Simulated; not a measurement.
An input:

```yaml
crystal:
  lattice:
    - [4.6549393048, 0.0, 0.0]
    - [-2.3274696524, 4.031295691, 0.0]
    - [0.0, 0.0, 15.2030317694]
  atoms:
    - { symbol: K, position: [0.0, 0.0, 0.0] }
    - { symbol: K, position: [0.0, 0.0, 0.5] }
    - { symbol: K, position: [0.3333333333, 0.6666666667, 0.25] }
    - { symbol: K, position: [0.6666666667, 0.3333333333, 0.75] }
hamiltonian:
  xc: pbesol
  pseudopotentials:
    kind: paw
    paw:
      K: "pseudopotentials/K.paw"
basis:
  ecutwfc: 420
  fft_grid_basis: typed
kpoints:
  mp_grid: { grid: [10, 10, 3], shift: [0, 0, 0] }
magnetization:
  spin_polarized: false
scf:
  occupations: { method: fermi_dirac, width: 0.1 }
```

Output

```
Warning: the record states the generating functional pbe (its physics header spells it `PBE`), which answers neither for hamiltonian.xc's functional nor for the pbesol family's — results may be inconsistent (PPs are generated against a specific XC)
Engine: dft, aarch64-unknown-linux-gnu
Pseudopotentials: kind: paw
Pseudopotential: K, paw, valence charge 9, recommended cutoff 420 eV (normal) 
Functional definition: PBEsol
  exchange = pbesol_x
  correlation = pbesol_c
Crystal: 4 atoms, lattice volume = 285.292 Å³
Basis set: ecut = 420 eV, 5589 PW (Γ)
Bands: 22, of which v1, the nominal top of the filled ones, is band 18 counted from 1 (17 counted from 0)
Symmetry: 24 space group operations
Space group: P63/mmc (ITA 194), of the structure as read, at distance tolerance 6.6e-5 Å
k-points: 28 of 300
Non-local potential: K, projectors of the file, l = 0: 3, l = 1: 2, l = 2: 2
PAW form: soft (Blöchl's): semilocal exchange-correlation on the pseudo side does not see the compensation charge
PAW frozen core: K, regenerated for the run's functional, and the local potential with it (the file was generated under x = pbe(κ = 0.804, μ = 0.2195149727645171), c = pbe(β = 0.06672455060314922))
PAW one-centre angular grid: K, 110 points (default); XC on 64 Gauss nodes
Initial density: superposition of atomic densities (neutral atoms: chi_scale 0, normalization atom), corrected by the library's trained network
Initial wavefunctions: pseudopotential atomic-orbital guess
Functional: x = pbesol(κ = 0.804, μ = 0.12345679012345678), c = pbesol(β = 0.046)
SCF iter   1: F=—  HF=-6064.164810 eV  |F-HF|=—  |Δ(HF+E_count)|=         —  Δρ=1.11e-3  dr2=1.39e-3  ethr=1.77e-3  ⟨swp⟩=6.6  Hψ=3219  notcnv=0
SCF iter   2: F=—  HF=-6064.164690 eV  |F-HF|=—  |Δ(HF+E_count)|=   1.20e-4  Δρ=5.57e-4  dr2=3.20e-4  ethr=3.86e-6  ⟨swp⟩=2.5  Hψ=1344  notcnv=0
SCF iter   3: F=—  HF=-6064.164700 eV  |F-HF|=—  |Δ(HF+E_count)|=   1.03e-5  Δρ=5.89e-5  dr2=1.29e-5  ethr=8.90e-7  ⟨swp⟩=2.4  Hψ=1014  notcnv=0
SCF iter   4: F=—  HF=-6064.164871 eV  |F-HF|=—  |Δ(HF+E_count)|=   1.71e-4  Δρ=1.75e-5  dr2=3.08e-6  ethr=3.59e-8  ⟨swp⟩=1.9  Hψ=679  notcnv=0
SCF iter   5: F=—  HF=-6064.164871 eV  |F-HF|=—  |Δ(HF+E_count)|=   2.36e-8  Δρ=6.01e-6  dr2=2.00e-7  ethr=8.56e-9  ⟨swp⟩=2.0  Hψ=690  notcnv=0
SCF iter   6: F=-6064.164871 eV  HF=-6064.164871 eV  |F-HF|=5.08e-9  |Δ(HF+E_count)|=   4.28e-8  Δρ=1.57e-6  dr2=2.47e-8  ethr=2.78e-10  ⟨swp⟩=2.1  Hψ=1237  notcnv=0
SCF 1 converged in 6 iterations: F = -6064.164871 eV  dr2 = 2.47e-8
SCF converged after 6 iterations
Free energy (F): -6064.164871 eV
Harris-Foulkes:  -6064.164871 eV  (|F-HF|=5.08e-9)
Internal energy: -6064.065648 eV  (E = F + TS)
E sigma→0 (E₀):  -6064.115259 eV
Entropy (-TS):   -0.099223 eV (-24.806 meV/atom)
Fermi energy:    1.829868 eV
--- Per-component energies (eV) ---
  E_band       = -565.113030
  E_kinetic    = 1007.861318
  E_local      = -2991.805576  (includes V_loc(G=0)·N_el)
  E_nonlocal   = 55.306283
  E_hartree    = 1063.973707
  E_xc         = -527.943233
  E_vxc        = -646.749050  (∫ρ·V_xc dr)
  E_paw        = -3047.258125  (= ΣΔE_a)
  E_vpaw       = -117.674489  (= ΣTr[D̂ρ^β])
  E_aug_tail   = -0.000013  (compensation charges beyond the density's cutoff)
  E_ewald      = -1624.631550
  E_core_change = 0.431541  (= ΣΔE_core)
  E_smearing   = -0.099223  (= −TS)
  E_closure    = 0.000000  (closes the sum)
  Σ components = -6064.164871   (vs F -6064.164871, Δ=0.00e0)
```

Timing: the run behind this (4 atoms in its input) needed 2.9 s of wall time on 2 threads (processor not recorded). The program was a development build.
